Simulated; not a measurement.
input.yaml

```yaml
crystal:
  lattice:
    - [3.8729437478, 0.0, 0.0]
    - [0.0, 3.8729437478, 0.0]
    - [0.0, 0.0, 3.8729437478]
  atoms:
    - { symbol: Sr, position: [0.0, 0.0, 0.0] }
hamiltonian:
  xc: pbe
  pseudopotentials:
    kind: paw
    paw:
      Sr: "pseudopotentials/Sr.paw"
basis:
  ecutwfc: 420
  fft_grid_basis: typed
kpoints:
  mp_grid: { grid: [9, 9, 9], shift: [0, 0, 0] }
magnetization:
  spin_polarized: false
scf:
  occupations: { method: fermi_dirac, width: 0.1 }
  lower_state_search: "off"
output:
  stress: true
```

Terminal output

```
Engine: dft, x86_64-unknown-linux-gnu
Pseudopotentials: kind: paw
Pseudopotential: Sr, paw, valence charge 10, recommended cutoff 420 eV (normal) 
Functional definition: PBE
  parameter kappa = 0.804
  parameter beta = 0.06672455060314922
  exchange = pbe_x(kappa = kappa, mu = beta*pi^2/3)
  correlation = pbe_c(beta = beta)
Crystal: 1 atoms, lattice volume = 58.093 Å³
Basis set: ecut = 420 eV, 1141 PW (Γ)
Bands: 9, of which v1, the nominal top of the filled ones, is band 5 counted from 1 (4 counted from 0)
Symmetry: 48 space group operations
Space group: Pm-3m (ITA 221), of the structure as read, at distance tolerance 3.9e-5 Å
k-points: 35 of 729
Non-local potential: Sr, projectors of the file, l = 0: 3, l = 1: 2, l = 2: 2
PAW form: soft (Blöchl's): semilocal exchange-correlation on the pseudo side does not see the compensation charge
PAW one-centre angular grid: Sr, 110 points (default); XC on 64 Gauss nodes
Initial density: superposition of atomic densities (neutral atoms: chi_scale 0, normalization atom), corrected by the library's trained network
Initial wavefunctions: pseudopotential atomic-orbital guess
Functional: x = pbe(κ = 0.804, μ = 0.2195149727645171), c = pbe(β = 0.06672455060314922)
SCF iter   1: F=—  HF=-3543.850791 eV  |F-HF|=—  |Δ(HF+E_count)|=         —  Δρ=1.49e-3  dr2=2.50e-3  ethr=1.77e-3  ⟨swp⟩=7.0  Hψ=2745  notcnv=0
SCF iter   2: F=—  HF=-3543.851526 eV  |F-HF|=—  |Δ(HF+E_count)|=   7.34e-4  Δρ=1.07e-3  dr2=1.41e-3  ethr=2.50e-5  ⟨swp⟩=2.2  Hψ=714  notcnv=0
SCF iter   3: F=—  HF=-3543.851760 eV  |F-HF|=—  |Δ(HF+E_count)|=   2.34e-4  Δρ=4.08e-4  dr2=2.20e-4  ethr=1.41e-5  ⟨swp⟩=1.0  Hψ=315  notcnv=0
SCF iter   4: F=—  HF=-3543.851724 eV  |F-HF|=—  |Δ(HF+E_count)|=   3.55e-5  Δρ=1.74e-4  dr2=9.40e-6  ethr=2.20e-6  ⟨swp⟩=1.9  Hψ=358  notcnv=0
SCF iter   5: F=—  HF=-3543.851727 eV  |F-HF|=—  |Δ(HF+E_count)|=   2.31e-6  Δρ=2.20e-5  dr2=9.85e-8  ethr=9.40e-8  ⟨swp⟩=2.3  Hψ=406  notcnv=0
SCF iter   6: F=-3543.851727 eV  HF=-3543.851727 eV  |F-HF|=9.01e-9  |Δ(HF+E_count)|=   3.55e-9  Δρ=7.97e-6  dr2=1.91e-8  ethr=9.85e-10  ⟨swp⟩=3.1  Hψ=1334  notcnv=0
SCF 1 converged in 6 iterations: F = -3543.851727 eV  dr2 = 1.91e-8
SCF converged after 6 iterations
Free energy (F): -3543.851727 eV
Harris-Foulkes:  -3543.851727 eV  (|F-HF|=9.01e-9)
Internal energy: -3543.805035 eV  (E = F + TS)
E sigma→0 (E₀):  -3543.828381 eV
Entropy (-TS):   -0.046692 eV (-46.692 meV/atom)
Fermi energy:    4.571432 eV
--- Per-component energies (eV) ---
  E_band       = -142.859075
  E_kinetic    = 241.435128
  E_local      = -802.117710  (includes V_loc(G=0)·N_el)
  E_nonlocal   = 202.681622
  E_hartree    = 207.451409
  E_xc         = -171.105243
  E_vxc        = -159.094475  (∫ρ·V_xc dr)
  E_paw        = -2694.695150  (= ΣΔE_a)
  E_vpaw       = -40.663761  (= ΣTr[D̂ρ^β])
  E_aug_tail   = -0.000001  (compensation charges beyond the density's cutoff)
  E_ewald      = -527.455089
  E_smearing   = -0.046692  (= −TS)
  E_closure    = 0.000000  (closes the sum)
  Σ components = -3543.851727   (vs F -3543.851727, Δ=0.00e0)
--- Stress (GPa, compression-positive) ---
       -0.060466       0.000000      -0.000000
       -0.000000      -0.060466       0.000000
        0.000000       0.000000      -0.060466
  P = ⅓ Tr σ = -0.0605 GPa (-0.605 kbar)
```

Launched by

```sh
dft run input.yaml --threads 1 --pin off --max-ram 3584MiB --backend cpu --events-out ev --progress --plain --runs-dir out
```

On 1 thread of Intel(R) Xeon(R) Platinum 8259CL CPU @ 2.50GHz (Skylake/Cascade Lake) (shared host) this took about 1.2 s of wall time and 1.2 s of CPU time.
